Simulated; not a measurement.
The calculation used DFT PBE, scalar-relativistic, plane waves, PAW. All cells share a 420 eV cutoff and Γ-centred k meshes spaced at most about 0.3 Å⁻¹ (about 0.25 or finer for metals, 2π included). No spin polarisation in the final relaxations.

All energies are static (0 K, no zero-point motion). All come from trial cells, and lower structures may exist.

Question: Order these relaxed structures of MgSnO2 by energy, lowest first, with the energy over the lowest of them.
A.

Space group P4/mmm (No. 123). a = 3.415 Å, b = 3.415 Å, c = 4.767 Å, α = 90.00°, β = 90.00°, γ = 90.00°
```tsv
atom	site	symmetry	x	y	z
Mg	1d	4/mmm	0.5000	0.5000	0.5000
Sn	1a	4/mmm	0.0000	0.0000	0.0000
O	1b	4/mmm	0.0000	0.0000	0.5000
O	1c	4/mmm	0.5000	0.5000	0.0000
```

B.

Space group Imm2 (No. 44). a = 3.864 Å, b = 3.884 Å, c = 9.401 Å, α = 90.00°, β = 90.00°, γ = 90.00°
| atom | site | symmetry | x | y | z |
| --- | --- | --- | --- | --- | --- |
| Mg | 2a | mm2 | 0.0000 | 0.0000 | 0.4528 |
| Sn | 2a | mm2 | 0.5000 | 0.5000 | 0.2757 |
| O | 2b | mm2 | 0.5000 | 0.0000 | 0.3848 |
| O | 2b | mm2 | 0.0000 | 0.5000 | 0.3865 |

C.

Space group Pm (No. 6). a = 3.595 Å, b = 3.432 Å, c = 5.301 Å, α = 90.00°, β = 104.50°, γ = 90.00°
```
atom  site  symmetry       x       y       z
  Mg    1a         m  0.4996  0.0000  0.5065
  Sn    1b         m  0.9889  0.5000  0.9659
   O    1b         m  0.4194  0.5000  0.3085
   O    1a         m  0.0921  0.0000  0.7191
```

D.

Space group P-4m2 (No. 115). a = 3.464 Å, b = 3.464 Å, c = 5.299 Å, α = 90.00°, β = 90.00°, γ = 90.00°
```json
{"atom": "Mg", "site": "1c", "symmetry": "-4m2", "x": "0.5000", "y": "0.5000", "z": "0.5000"}
{"atom": "Sn", "site": "1a", "symmetry": "-4m2", "x": "0.0000", "y": "0.0000", "z": "0.0000"}
{"atom": "O", "site": "2g", "symmetry": "2mm.", "x": "0.0000", "y": "0.5000", "z": "0.3002"}
```

Answer: B (0 meV/atom), C (113 meV/atom), D (212 meV/atom), A (388 meV/atom). Forms: B Imm2; C Pm; D Mg and Sn ordered on zinc blende sites, P-4m2; A Mg and Sn ordered on rock salt sites, P4/mmm. Counting O atoms around Mg and Sn (those within 1.25 times the shortest such distance or 1.15 times the sum of covalent radii): B has Mg 4, Sn 4; C has Mg 4, Sn 3; D has Mg 4, Sn 4; A has Mg 6, Sn 6.

Cells relaxed within their symmetry can be saddle points. The Pm cell of MgSnO2 came from shaking the P-4m2 one. Some structure types and database cells were kept out of the candidates from the start, so a known form may be missing.

Cost: 4 of the runs behind this (PBE cell relaxation; inputs of 4 atoms) needed 34 s to 1.8 min of wall time each, on one thread of Intel Xeon 6975P-C (Granite Rapids). Launch command: `dft run input.yaml --threads 1 --pin off --max-ram 2560MiB --backend cpu --events-out ev --progress --plain --runs-dir out`. The hosts were shared with other jobs. The program was a development build.
